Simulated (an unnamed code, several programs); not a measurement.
SrO (zincblende), relaxed with r2SCAN in the unnamed code (plane waves, PAW): the symmetry is F-43m (No. 216, cubic); conventional cell a = 5.585 Å, 21.77 Å³ an atom. Sr has 4 O at 2.42 Å; O has 4 Sr at 2.42 Å. The cell was then scaled with its shape and fractional coordinates held. (Calculated; spin-unpolarised; the phase may be known or hypothetical.)

```
V (Å³/atom)  E (meV/atom)
     20.465         17.72
     21.118          4.19
     21.771          0.00
     23.077         14.58
```

Task: Pass a cubic E = c₀ + c₁u + c₂u² + c₃u³, with u = V − 21.608 Å³, through these points.

Result: c₀ = 0.24, c₁ = -3.058, c₂ = 9.839, c₃ = -0.7572 (meV and Å³).

Task: Where is the minimum, and what bulk modulus follows?

Result: dE/du = 0 at u = +0.158, so V₀ = 21.77 Å³. B = V₀ d²E/dV² = 21.77 × (2c₂ + 6c₃u) = 21.77 × 18.959 = 413 meV/Å³, and 1 meV/Å³ is 0.16022 GPa: 66 GPa. A third-order Birch-Murnaghan fit to all five points gives 21.77 Å³ and 66 GPa.

Task: Predict the energy and the pressure at the withheld volume, 22.424 Å³.

Result: With u = +0.816: E ≈ 3.88 meV and P = −dE/dV ≈ -1.84 GPa. The run gives 3.85 meV and, from its stress, -1.83 GPa.

Cost: 5 of the runs behind this (r2SCAN single point; inputs of 2 atoms) took 1.7 to 2 s of wall time each (median 1.9 s), on 2 threads of Arm Neoverse V1. Launch command: `dft run input.yaml --threads 2 --pin off --max-ram 2764MiB --backend cpu --events-out ev --progress --plain --runs-dir out`. The hosts were shared with other jobs. The unnamed code was a development build.
